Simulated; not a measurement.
Computed with an electronic-structure code, DFT PBE, scalar-relativistic, plane waves, PAW. Several structures of ReGe₂S₄ were relaxed, and the powder pattern of one of them was computed from 10° to 70° in 2θ (λ = 1.5406 Å; lines under 1 % are left out).

Cu Kα1 powder pattern (kinematic, no thermal factors).
```csv
2θ (°),relative intensity
14.56,40
16.74,36
22.25,100
29.20,54
29.36,3
32.78,8
33.85,8
33.98,30
37.02,29
41.89,22
44.68,5
45.30,6
45.40,14
47.83,28
48.03,7
51.78,21
54.09,7
54.27,27
54.90,16
57.21,4
60.56,7
60.64,3
62.65,1
63.31,2
63.64,6
65.35,11
65.51,5
68.71,5
68.94,1
```

Task: Which structure gives it?
A.

Space group Cmmm (No. 65). a = 7.686 Å, b = 10.403 Å, c = 3.587 Å, α = 90.00°, β = 90.00°, γ = 90.00°
| atom | site | symmetry | x | y | z |
| --- | --- | --- | --- | --- | --- |
| Re | 2a | mmm | 0.0000 | 0.0000 | 0.0000 |
| Ge | 4f | ..2/m | 0.2500 | 0.7500 | 0.5000 |
| S | 4i | m2m | 0.5000 | 0.2686 | 0.0000 |
| S | 4h | 2mm | 0.2121 | 0.0000 | 0.5000 |

B.

Space group Amm2 (No. 38). a = 3.586 Å, b = 10.220 Å, c = 8.100 Å, α = 90.00°, β = 90.00°, γ = 90.00°
```tsv
atom	site	symmetry	x	y	z
Ge	4e	m..	0.5000	0.7567	0.2798
Re	2a	mm2	0.0000	0.0000	0.9874
S	4d	m..	0.0000	0.2624	0.4855
S	2b	mm2	0.5000	0.0000	0.1947
S	2b	mm2	0.5000	0.0000	0.7873
```

C.

Space group P-3m1 (No. 164). a = 3.411 Å, b = 3.411 Å, c = 18.568 Å, α = 90.00°, β = 90.00°, γ = 120.00°
```
atom  site  symmetry       x       y       z
  Ge    2d       3m. 0.6667  0.3333  0.6934
  Re    1a      -3m. 0.0000  0.0000  0.0000
   S    2d       3m. 0.6667  0.3333  0.9243
   S    2d       3m. 0.6667  0.3333  0.3809
```

D.

Space group P31m (No. 157). a = 6.111 Å, b = 6.111 Å, c = 6.080 Å, α = 90.00°, β = 90.00°, γ = 120.00°
```
atom  site  symmetry       x       y       z
  Re    1a       3.m  0.0000  0.0000  0.4562
  Ge    2b       3.. 0.3333  0.6667  0.0943
   S    3c       ..m  0.3446  0.0000  0.3261
   S    1a       3.m  0.0000  0.0000  0.8053
```

Result: D. Its strongest line, at 2θ = 22.25°, has d = λ/(2 sin θ) = 3.992 Å and is the (1 0 1) reflection of the conventional P31m cell with a = 6.111 Å, c = 6.080 Å. The others have their strongest lines at 14.3° (A); 13.9° (B); 14.3° (C).

The cells needn't be stable.
